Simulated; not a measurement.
Theory: DFT PBE, scalar-relativistic, plane waves, PAW. Settings: cutoff 420 eV, Γ-centred meshes spaced at most about 0.3 Å⁻¹, and about 0.25 Å⁻¹ or finer for metals (2π included), Gaussian smearing. No spin polarisation.

Temperature and zero-point effects are left out.

Problem. Which of these relaxed structures of SiSn₄ is the lowest in energy?
A.

Space group R-3m:H (No. 166). a = 3.368 Å, b = 3.368 Å, c = 39.632 Å, α = 90.00°, β = 90.00°, γ = 120.00°
| atom | site | symmetry | x | y | z |
| --- | --- | --- | --- | --- | --- |
| Si | 3b | -3m | 0.3333 | 0.6667 | 0.1667 |
| Sn | 6c | 3m | 0.0000 | 0.0000 | 0.1102 |
| Sn | 6c | 3m | 0.0000 | 0.0000 | 0.2982 |

B.

Space group Cmmm (No. 65). a = 7.841 Å, b = 8.929 Å, c = 3.869 Å, α = 90.00°, β = 90.00°, γ = 90.00°
```json
{"atom": "Si", "site": "2c", "symmetry": "mmm", "x": "0.5000", "y": "0.0000", "z": "0.5000"}
{"atom": "Sn", "site": "4j", "symmetry": "m2m", "x": "0.5000", "y": "0.6912", "z": "0.5000"}
{"atom": "Sn", "site": "4g", "symmetry": "2mm", "x": "0.2446", "y": "0.0000", "z": "0.0000"}
```

Solution. B. The other, A, lies 34 meV/atom higher. Counting Sn atoms around Si (those within 1.25 times the shortest such distance or 1.15 times the sum of covalent radii; the shortest distance is added where it is long for a bond): B has Si 6; A has Si 6 from 3.0 Å. Both come from invented guesses. Shaken at random and relaxed again, B falls into a cell with space group P2/m (No. 10), 27 meV/atom lower, so it is a saddle point or a shallow minimum. The lowest form computed isn't among them: it has space group I4/mmm (No. 139), 26.2 Å³/atom and lies 31 meV/atom below the best shown. Even the lowest of the cells shown lies +0.21 eV/atom against the elements.

Cells without such a test can be saddle points. Some candidate types were left out of the draw beforehand, so a known form may be missing.
